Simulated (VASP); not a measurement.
# Input and output of a VASP PBE single-point calculation on HgSe (strained zincblende)

INCAR

```
LASPH = .TRUE.
GGA = PE
ISMEAR = -1
IBRION = -1
SIGMA = 0.02
LREAL = .FALSE.
LCHARG = .TRUE.
PREC = Accurate
LWAVE = .FALSE.
NBANDS = 16
ENCUT = 520
NELM = 120
NSW = 0
EDIFF = 1E-7
LELF = .TRUE.
ISIF = 2
```

KPOINTS

```
KPOINTS created by Atomic Simulation Environment
0
Gamma
8 8 8
0 0 0
```

KPOINTS_OPT

```
special points
6
Reciprocal
0.0000000000 0.0000000000 0.0000000000 1
-0.5000000000 -0.5000000000 0.0000000000 1
-0.3750000000 -0.3750000000 0.2500000000 1
-0.3750000000 0.0000000000 0.3750000000 1
0.0000000000 0.0000000000 0.5000000000 1
-0.5000000000 -0.2500000000 0.2500000000 1
```

POSCAR

```
Hg Se
 1.0000000000000000
     0.0000000000000000    3.0444194710999999    3.1657400294000002
     3.0444194710999999    0.0000000000000000    3.1657400294000002
     3.0444194710999999    3.0444194710999999    0.0000000000000000
 Hg  Se
   1   1
Cartesian
  0.0000000000000000  0.0000000000000000  0.0000000000000000
  1.5222097355499997  1.5222097355499997  1.5828700146999999
```

VASP ran with the recommended PBE PAW datasets (18 valence electrons in the cell).

Command

```
mpirun -np 1 vasp_std
```

OSZICAR

```
N       E                     dE             d eps       ncg     rms          rms(c)
DAV:   1     0.111332045188E+03    0.11133E+03   -0.84984E+03  1912   0.998E+02
DAV:   2    -0.209003396229E+00   -0.11154E+03   -0.10395E+03  2208   0.239E+02
DAV:   3    -0.435394161465E+01   -0.41449E+01   -0.41346E+01  2240   0.474E+01
DAV:   4    -0.437156149694E+01   -0.17620E-01   -0.17619E-01  2368   0.317E+00
DAV:   5    -0.437165890192E+01   -0.97405E-04   -0.97405E-04  2344   0.209E-01    0.722E+00
DAV:   6    -0.407566088907E+01    0.29600E+00   -0.49233E-01  2768   0.980E+00    0.574E+00
DAV:   7    -0.406553964717E+01    0.10121E-01   -0.11430E-01  2152   0.239E+00    0.260E+00
DAV:   8    -0.406477665661E+01    0.76299E-03   -0.13686E-02  2256   0.140E+00    0.190E-01
DAV:   9    -0.406464256318E+01    0.13409E-03   -0.14946E-03  2408   0.543E-01    0.641E-02
DAV:  10    -0.406464825996E+01   -0.56968E-05   -0.15123E-04  2408   0.153E-01    0.317E-02
DAV:  11    -0.406466489410E+01   -0.16634E-04   -0.57453E-05  2328   0.751E-02    0.233E-02
DAV:  12    -0.406466318034E+01    0.17138E-05   -0.88409E-06  2208   0.402E-02    0.690E-03
DAV:  13    -0.406466319874E+01   -0.18397E-07   -0.75455E-07  2424   0.541E-03
   1 F= -.40646632E+01 E0= -.40646063E+01  d E =-.113741E-03
       N       E                     dE             ncg
DAV:   1     0.199604142883E+04   -0.28825E+04      192
DAV:   2     0.131009669785E+04   -0.68594E+03      224
DAV:   3     0.128571741770E+04   -0.24379E+02      208
DAV:   4     0.128560675990E+04   -0.11066E+00      288
DAV:   5     0.128560607926E+04   -0.68064E-03      192
DAV:   6     0.128560607131E+04   -0.79456E-05      288
DAV:   7     0.128560607119E+04   -0.12334E-06      208
DAV:   8     0.128560607118E+04   -0.21651E-08      240
```

From OUTCAR

```
k-points           NKPTS =     59   k-points in BZ     NKDIM =     59   number of bands    NBANDS=     16

   NELECT =      18.0000    total number of electrons

   dimension x,y,z NGX =    36 NGY =   36 NGZ =   32
   dimension x,y,z NGXF=    72 NGYF=   72 NGZF=   64

  energy-cutoff  :      520.00
  volume of cell :       58.68
      direct lattice vectors                 reciprocal lattice vectors
     0.000000000  3.044419471  3.165740029    -0.164234924  0.164234924  0.157940954
     3.044419471  0.000000000  3.165740029     0.164234924 -0.164234924  0.157940954
     3.044419471  3.044419471  0.000000000     0.164234924  0.164234924 -0.157940954

 k-points in reciprocal lattice and weights: KPOINTS created by Atomic Simulation Env
   0.00000000  0.00000000  0.00000000       0.002
   0.12500000 -0.00000000  0.00000000       0.016
   0.25000000 -0.00000000  0.00000000       0.016
   0.37500000 -0.00000000  0.00000000       0.016
   0.50000000 -0.00000000  0.00000000       0.008
   0.12500000  0.12500000  0.00000000       0.004
   0.25000000  0.12500000  0.00000000       0.016
   0.37500000  0.12500000  0.00000000       0.016
   ...

 E-fermi :   1.3870

 k-point     1 :       0.0000    0.0000    0.0000
  band No.  band energies     occupation
      1     -11.8206      2.00000
      2      -5.5861      2.00000
      3      -5.5658      2.00000
      4      -5.5658      2.00000
      5      -4.9185      2.00000
      6      -4.8865      2.00000
      7       0.3517      2.00000
      8       1.2561      1.99712
      9       1.3866      1.00867
     10       1.3866      1.00866
     11       6.8975      0.00000
     12       6.8975      0.00000
     13       6.9036      0.00000
     14       9.7729      0.00000
     15      12.2711      0.00000
     16      12.8461      0.00000

 k-point     2 :       0.1250   -0.0000    0.0000
  band No.  band energies     occupation
      1     -11.7602      2.00000
      2      -5.5597      2.00000
      3      -5.5374      2.00000
      4      -5.5353      2.00000
      5      -4.9183      2.00000
      6      -4.8904      2.00000
      7      -0.5011      2.00000
      8       1.1489      1.99999
      9       1.2462      1.99824
     10       1.9358      0.00000
     11       6.5408      0.00000
     12       7.1035      0.00000
     13       7.1137      0.00000
     14      10.7245      0.00000
     15      11.5801      0.00000
     16      11.9554      0.00000

 k-point     3 :       0.2500   -0.0000    0.0000
  band No.  band energies     occupation
      1     -11.6104      2.00000
      2      -5.4962      2.00000
      3      -5.4732      2.00000
      4      -5.3996      2.00000
      5      -4.9062      2.00000
      6      -4.8916      2.00000
      7      -1.8183      2.00000
      8       0.8154      2.00000
      9       0.9325      2.00000
     10       2.3949      0.00000
     11       6.6834      0.00000
     12       7.4447      0.00000
     13       7.5228      0.00000
     14      10.8612      0.00000
     15      11.4853      0.00000
     16      11.5643      0.00000

 k-point     4 :       0.3750   -0.0000    0.0000
  band No.  band energies     occupation
      1     -11.4546      2.00000
      2      -5.4482      2.00000
      3      -5.4189      2.00000
      4      -5.0495      2.00000
      5      -4.8767      2.00000
      6      -4.8713      2.00000
      7      -3.0928      2.00000
      8       0.5034      2.00000
      9       0.6429      2.00000
     10       2.4633      0.00000
     11       7.4343      0.00000
     12       7.7235      0.00000
     13       7.7446      0.00000
     14      10.5533      0.00000
     15      12.1501      0.00000
     16      12.2298      0.00000

 k-point     5 :       0.5000   -0.0000    0.0000
  band No.  band energies     occupation
      1     -11.3883      2.00000
      2      -5.4333      2.00000
      3      -5.4005      2.00000
      4      -4.8644      2.00000
      5      -4.8596      2.00000
      6      -4.6107      2.00000
      7      -3.8697      2.00000
      8       0.3784      2.00000
      9       0.5277      2.00000
     10       2.4460      0.00000
     11       7.5053      0.00000
     12       7.7445      0.00000
     13       8.2708      0.00000
     14      10.5727      0.00000
     15      12.9901      0.00000
     16      13.1612      0.00000

 k-point     6 :       0.1250    0.1250    0.0000
  band No.  band energies     occupation
      1     -11.7427      2.00000
      2      -5.5787      2.00000
      3      -5.5108      2.00000
      4      -5.5108      2.00000
      5      -4.9400      2.00000
      6      -4.8739      2.00000
      7      -0.6341      2.00000
      8       1.0161      2.00000
      9       1.0161      2.00000
     10       2.2938      0.00000
     11       6.1270      0.00000
     12       7.4006      0.00000
     13       7.4006      0.00000
     14      10.4035      0.00000
     15      11.0902      0.00000
     16      12.8861      0.00000

 k-point     7 :       0.2500    0.1250    0.0000
  band No.  band energies     occupation
      1     -11.6241      2.00000
      2      -5.5276      2.00000
      3      -5.4431      2.00000
      4      -5.4249      2.00000
      5      -4.9479      2.00000
      6      -4.8644      2.00000
      7      -1.5621      2.00000
      8       0.6148      2.00000
      9       0.6596      2.00000
     10       2.9136      0.00000
     11       5.9631      0.00000
     12       7.6229      0.00000
     13       7.9066      0.00000
     14      10.1090      0.00000
     15      12.1465      0.00000
     16      12.4705      0.00000

 k-point     8 :       0.3750    0.1250    0.0000
  band No.  band energies     occupation
      1     -11.4693      2.00000
      2      -5.4535      2.00000
      3      -5.3816      2.00000
      4      -5.1857      2.00000
      5      -4.9103      2.00000
      6      -4.8555      2.00000
      7      -2.7207      2.00000
      8       0.1326      2.00000
      9       0.3869      2.00000
     10       3.1783      0.00000
     11       6.5799      0.00000
     12       7.6410      0.00000
     13       8.1714      0.00000
     14      10.8146      0.00000
     15      11.9685      0.00000
     16      12.6939      0.00000

 k-point     9 :       0.5000    0.1250    0.0000
  band No.  band energies     occupation
      1     -11.3702      2.00000
      2      -5.4219      2.00000
      3      -5.3598      2.00000
      4      -4.9142      2.00000
      5      -4.8596      2.00000
      6      -4.6690      2.00000
      7      -3.6775      2.00000
      8      -0.2269      2.00000
      9       0.3339      2.00000
     10       3.1871      0.00000
     11       6.9798      0.00000
     12       8.1014      0.00000
     13       8.2003      0.00000
     14      11.2124      0.00000
     15      12.3845      0.00000
     16      13.1028      0.00000

 k-point    10 :      -0.3750    0.1250    0.0000
  band No.  band energies     occupation
      1     -11.3896      2.00000
      2      -5.4192      2.00000
      3      -5.3797      2.00000
      4      -4.9607      2.00000
      5      -4.8896      2.00000
      6      -4.7417      2.00000
      7      -3.4139      2.00000
      8      -0.3225      2.00000
      9       0.5277      2.00000
     10       3.1596      0.00000
     11       7.1705      0.00000
     12       7.8349      0.00000
     13       7.9328      0.00000
     14      11.3721      0.00000
     15      11.9151      0.00000
     16      13.0507      0.00000

 k-point    11 :      -0.2500    0.1250    0.0000
  band No.  band energies     occupation
      1     -11.5149      2.00000
      2      -5.4512      2.00000
      3      -5.4366      2.00000
      4      -5.2879      2.00000
      5      -4.9155      2.00000
      6      -4.8492      2.00000
      7      -2.3132      2.00000
      8      -0.0853      2.00000
      9       0.8734      2.00000
     10       3.0441      0.00000
     11       6.6161      0.00000
     12       7.5747      0.00000
     13       7.6696      0.00000
     14      11.0359      0.00000
     15      11.6001      0.00000
     16      12.5452      0.00000

 k-point    12 :      -0.1250    0.1250    0.0000
  band No.  band energies     occupation
      1     -11.6678      2.00000
      2      -5.5228      2.00000
      3      -5.5047      2.00000
      4      -5.4641      2.00000
      5      -4.9110      2.00000
      6      -4.8921      2.00000
      7      -1.2040      2.00000
      8       0.4883      2.00000
      9       1.1816      1.99993
     10       2.5669      0.00000
     11       6.1897      0.00000
     12       7.2790      0.00000
     13       7.5985      0.00000
     14      11.1062      0.00000
     15      11.5246      0.00000
     16      11.8519      0.00000

 ...

  Total        0.9080813      0.9080813      0.7179100      0.0000000      0.0000000      0.0000000
  in kB       24.7925437     24.7925437     19.6004645      0.0000000      0.0000000      0.0000000
  external PRESSURE =      23.0618507 kB  Pullay stress =       0.0000000 kB

 POSITION                                       TOTAL-FORCE (eV/Angst)
 -----------------------------------------------------------------------------------
      0.00000      0.00000      0.00000         0.000000      0.000000      0.000000
      1.52221      1.52221      1.58287        -0.000000     -0.000000     -0.000000
 -----------------------------------------------------------------------------------
    total drift:                                0.000000      0.000000     -0.000001

  FREE ENERGIE OF THE ION-ELECTRON SYSTEM (eV)
  ---------------------------------------------------
  free  energy   TOTEN  =        -4.0646631987 eV

  energy  without entropy=       -4.0645494573  energy(sigma->0) =       -4.06460633
```

```yaml
gap_between_bands_v_and_c: 0.00 eV
least_direct_gap: 0.00 eV
pressure: 2.3 GPa
```

Band v is the last that the valence electrons fill when counted band by band, and c is the next.

The run took about 69 s on one core of a shared host (Intel Xeon Platinum 8488C) and held 0.24 GiB at most.
